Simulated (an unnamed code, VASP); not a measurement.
## Ni in VASP and in the unnamed code

```
CELL_PARAMETERS angstrom
0.00000 2.40050 2.40050
2.40050 0.00000 2.40050
2.40050 2.40050 0.00000
ATOMIC_POSITIONS crystal
Ni 0.12500 0.12500 0.12500
Ni 0.87500 0.87500 0.87500
```

Alike in both runs: task single point; functional LDA; k mesh 12 × 12 × 12; occupations fermi-dirac, width 0.1 eV; no spin polarisation.

```csv
,VASP,unnamed code
version,VASP 6.6.1,unnamed code
potentials or method,"VASP PAW LDA potentials, release 64 (Ni)","plane waves (420 eV) with PAW, scalar-relativistic"
plane-wave cutoff (eV),520,420
valence electrons in the cell,20,36
```

VASP gave:

| Item | Value |
| --- | --- |
| pressure (GPa) | 11.6 |

**Question.** Which values does the unnamed code return?

**Answer.** Pressure (GPa): 12.3.

The two sets of potentials don't hold the same shells in valence. The unnamed code warned: «pseudo_functional_mismatch».

Caveats: the run has no spin polarisation. Spin polarisation is off, so any magnetic state and its effect on volume and gap are missing.

Run times:

- unnamed code: 1.1 s of wall time on 2 threads of an Intel Xeon 6975P-C (Granite Rapids), started by `dft run input.yaml --threads 2 --pin off --max-ram 5120MiB --backend cpu --events-out ev --progress --plain --runs-dir out`.

Each run was timed once on a shared host, so it is rough. A run may also have computed things that aren't shown. The unnamed code was a development build.
